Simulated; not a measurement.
All numbers below come from DFT PBE, scalar-relativistic, plane waves, PAW. All cells share a 420 eV cutoff and Γ-centred k meshes spaced about 0.3 Å⁻¹ or finer (0.25 for metals, 2π included). No spin polarisation.

Relaxed structures of SiCl5, with energies over the first row. Coordination counts Cl atoms around Si (those within 1.25 times the shortest such distance or 1.15 times the sum of covalent radii, 1.27 where that leaves under three).

```json
{"#": "1", "form": "P-3m1", "sites": "Si 2d; Cl 2c, 6i, 2d", "V (Å³/atom)": "43.5", "coordination": "Si 4", "ΔE (meV/atom)": "0"}
{"#": "2", "form": "P3m1", "sites": "Si 1a; Cl 1c, 1a, 3d", "V (Å³/atom)": "50.2", "coordination": "Si 4", "ΔE (meV/atom)": "268"}
```

A further structure, relaxed alike:

```cif
data_structure
_symmetry_space_group_name_H-M 'Pm'
_symmetry_Int_Tables_number 6
_cell_length_a 6.4008
_cell_length_b 7.3362
_cell_length_c 7.3314
_cell_angle_alpha 90.000
_cell_angle_beta 100.740
_cell_angle_gamma 90.000
_cell_volume 338.23
loop_
_atom_site_label
_atom_site_type_symbol
_atom_site_symmetry_multiplicity
_atom_site_Wyckoff_symbol
_atom_site_fract_x
_atom_site_fract_y
_atom_site_fract_z
_atom_site_occupancy
Si1 Si 1 a 0.42080 0.00000 0.35409 1
Cl1 Cl 1 a 0.09952 0.00000 0.31591 1
Cl2 Cl 1 a 0.18039 0.00000 0.80975 1
Cl3 Cl 2 c 0.54768 0.22752 0.48747 1
Cl4 Cl 1 a 0.50756 0.00000 0.09356 1
```

Task: Place it among the others.

Result: It falls between rows 1 and 2, 253 meV/atom above row 1, with space group Pm (No. 6) and 56.4 Å³/atom. Counting Cl atoms around Si, this cell and row 1 both have Si 4. Row 1 holds Cl–Cl pairs (shortest 2.00 Å); in this cell the shortest Cl–Cl distance is 2.66 Å. Si is surrounded by 4 Cl at 2.02–2.09 Å; Cl on a site of symmetry m has 1 Si at 2.02 Å; Cl on a second site of symmetry m has 1 Cl at 2.66 Å; Cl on a site of symmetry 1 is surrounded by 1 Si at 2.03 Å; 1 more site not described.

For metals, differences of a few meV/atom aren't resolved. Weakly bound directions are ill-defined at this level, which has no dispersion term (P-3m1, Pm, P3m1), and this can change margins and order among such cells. In Pm, P3m1 an odd number of electrons in the primitive cell allows no gap without spin; a larger cell or a magnetic state could open one. A magnetic state wasn't ruled out in cells without spin, among them Pm, P3m1. With atoms moved at random, row 1 came back. Row 2 and the further cell had no clear such test and can be saddle points.

Wall time of the runs, where recorded: PBE cell relaxation (3 runs, 6 to 12 atoms), 69 s to 1.8 min each on one thread; PBE phonon run, 15 min on 3 threads. They ran on AMD EPYC (Zen 3). Launch command of the longest: `dft run input.yaml --threads 3 --pin off --max-ram 7680MiB --backend cpu --events-out ev --progress --plain --runs-dir out`. This isn't a like-for-like benchmark. The hosts were shared, so the times are rough. The program was a development build.
